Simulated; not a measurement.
**Notes on La$_{2}$B$_{3}$C$_{4}$**

```
CELL_PARAMETERS angstrom
5.40479 0.01434 -0.00175
0.01434 5.24078 0.17871
-0.00128 0.13096 3.85122
ATOMIC_POSITIONS crystal
La 0.02592 0.00179 0.99872
La 0.51279 0.53243 0.03675
B 0.33600 0.85799 0.46614
B 0.12930 0.35647 0.52048
B 0.62292 0.13449 0.48169
C 0.17014 0.65066 0.53093
C 0.36331 0.14200 0.52198
C 0.83360 0.30721 0.47288
C 0.66541 0.85733 0.48240
```

Level: PBE, no spin polarisation; 420 eV; 4×4×5 (shifted by 0.5, 0.5, 0 steps) mesh; fermi-dirac occupations (width 0.1 eV); the program, fixed geometry.

Charges: Bader charges in e: La +1.60 to +1.65, B +1.39 to +1.88, C -2.26 to -1.62. In the mean La gives up most and C takes most.
Formation energy: 0.19 eV an atom against the elements' usual phases (free molecules for gases, crystals otherwise, with no correction for O₂ or N₂), so at this geometry it isn't bound against them. Relaxing would lower it.
Stress: The pressure is 15.0 GPa (compression positive), so with the atoms held at these fractions the cell would first expand; the forces are large, so a full relaxation may end otherwise. The principal stresses 6.0, 14.7, 24.1 GPa differ, so its shape would change too.
At the Fermi level: It is a metal, with about 3.9 states/eV a cell as the mean within 0.25 eV of the Fermi level, mostly C p (57 %) and La d (19 %).

Origin: a cell with a point defect, so it need not be a known compound. Caveats: many states at the Fermi level without spin polarisation, so a magnetic state may lie lower; the k mesh is coarse if the cell is a metal; atoms or cell far from equilibrium; f levels without a U or exact exchange are poorly placed.

Cost: the run behind this (9 atoms in its input) took 59 s of wall time on 2 threads (processor not recorded). The program was a development build.
